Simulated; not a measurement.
**GaGe, before and after**

The guess for GaGe was made by a generator: species swapped into a sheet modelled on a layer of ZnGe, with Ga on the Zn sites. The dimensions are guesses.

Only a and b repeat, and vacuum parts the sheet from its images along c. Symmetry isn't written into the files.

start.cif

```cif
data_structure
_symmetry_space_group_name_H-M 'P 1'
_symmetry_Int_Tables_number 1
_cell_length_a 4.2228
_cell_length_b 4.2228
_cell_length_c 15.0000
_cell_angle_alpha 90.000
_cell_angle_beta 90.000
_cell_angle_gamma 120.000
_cell_volume 231.64
loop_
_atom_site_label
_atom_site_type_symbol
_atom_site_fract_x
_atom_site_fract_y
_atom_site_fract_z
_atom_site_occupancy
Ga1 Ga 0.00000 0.00000 0.49847 1
Ge1 Ge 0.66667 0.33333 0.50153 1
```

These are results of DFT PBE, scalar-relativistic, plane waves, PAW, not measurements. Cutoff 420 eV, Gaussian smearing, Γ-centred meshes. In-plane cell and atoms relax first on a coarse mesh and then on a finer one. In metals the finer mesh still leaves noise of several meV/atom or more. The steps can't lower the symmetry of their start. No spin polarisation.

end.cif

```cif
data_structure
_symmetry_space_group_name_H-M 'P 1'
_symmetry_Int_Tables_number 1
_cell_length_a 4.2163
_cell_length_b 4.2163
_cell_length_c 23.8919
_cell_angle_alpha 90.000
_cell_angle_beta 90.000
_cell_angle_gamma 120.000
_cell_volume 367.82
loop_
_atom_site_label
_atom_site_type_symbol
_atom_site_fract_x
_atom_site_fract_y
_atom_site_fract_z
_atom_site_occupancy
Ga1 Ga 0.00000 0.00000 0.31389 1
Ge1 Ge 0.66667 0.33333 0.31394 1
```

The symmetry goes from p3m1 (No. 69) to p-6m2 (No. 78). The area per atom stays near 7.7 Å². The shortest distance goes from 2.44 Å (Ga–Ge) to 2.43 Å (Ga–Ge). The program sets the height of the box itself, so the height of the cell differs between start and end.

* Layer group: p-6m2 (No. 78)
* In-plane cell: a = 4.216 Å, b = 4.216 Å, γ = 120.0°
* Area per atom: 7.70 Å²
* Thickness between the outermost nuclei: 0.00 Å
* Energy over the elements: +0.57 eV/atom
* Gap on the 18×18×1 mesh of the 2-atom cell: 0 eV (a metal)

The zero of energy is the elements' standard structures at the same level; no fitted shifts are applied. The separate elements lie lower, so it is unstable against them.

The last run used Gaussian smearing of 0.10 eV. A structure relaxed within its symmetry needn't be a true minimum. In all, the 3 runs took 4.7 min on 1 thread of Intel(R) Xeon(R) Processor @ 2.50GHz (Skylake/Cascade Lake), on a shared host.
